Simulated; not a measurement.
SiS2 as a 1T monolayer, relaxed with r2SCAN, was run in a PAW code under altered settings. All numbers are computed, without spin polarisation but where a row says otherwise.

```
CELL_PARAMETERS angstrom
3.28818 0.00000 0.00000
-1.64409 2.84765 0.00000
0.00000 0.00000 28.98311
ATOMIC_POSITIONS crystal
Si 0.00000 0.00000 0.31053
S 0.33333 0.66667 0.35577
S 0.66667 0.33333 0.26529
```
Two periodic directions, a and b.

The base run's other keys:
```yaml
crystal:
  periodic: [true, true, false]
kpoints:
  mp_grid: { grid: [6, 6, 1] }
hamiltonian:
  xc: hse06
scf:
  occupations: { method: fixed }
  n_extra_bands: 4
```

It takes 14 iterations with 5425 plane waves at 420 eV and 7 k points, and leaves a mean stress of -0.83 N/m. The gap over this mesh is 2.305 eV. It ran on 4 threads of Arm Neoverse N1, on a shared host.

Outcomes, with energy and stress as changes against the base:

| setting | outcome | ΔF (meV/atom) | Δ mean stress (N/m) | gap on the mesh (eV) | iterations | wall time |
| --- | --- | --- | --- | --- | --- | --- |
| PBE hybrid, exx coeff 0.05, unscreened | converged | – | +1.4 | 1.744 | 12 | 55 s |
| PBE hybrid, exx coeff 0.2, omega 0.5 1/Å | converged | – | +0.8 | 1.748 | 14 | 58 s |
| basis.ecutwfc: 200 | converged, warned | +251 | +0.1 | 2.333 | 15 | 13 s |

A dash marks a value that wasn't obtained or can't be compared. Stress is positive in compression. The base took 57 s.

- PBE hybrid, exx coeff 0.05, unscreened. That is 5 % exact exchange, at all ranges, against HSE06's 25 % screened at 0.208 1/Å. The mean stress moves by +1.4 N/m and the gap on the mesh by -0.561 eV (to 1.744). Totals of different functionals aren't comparable.
- PBE hybrid, exx coeff 0.2, omega 0.5 1/Å. That is 20 % exact exchange, screened with ω = 0.5 1/Å, against HSE06's 25 % screened at 0.208 1/Å. The mean stress moves by +0.8 N/m and the gap on the mesh by -0.556 eV (to 1.748). Totals of different functionals aren't comparable.
- basis.ecutwfc: 200. 1735 plane waves in place of 5425. The free energy moves by +251 meV an atom, the mean stress by +0.1 N/m and the gap on the mesh by +0.029 eV (to 2.333). The basis is too small: these are errors of the cutoff. Warned: cutoff below recommended.

The program warns that its thresholds are loose for a hybrid's stress.

The meshes of the hybrids are coarse, so their gaps aren't converged to the digits shown.
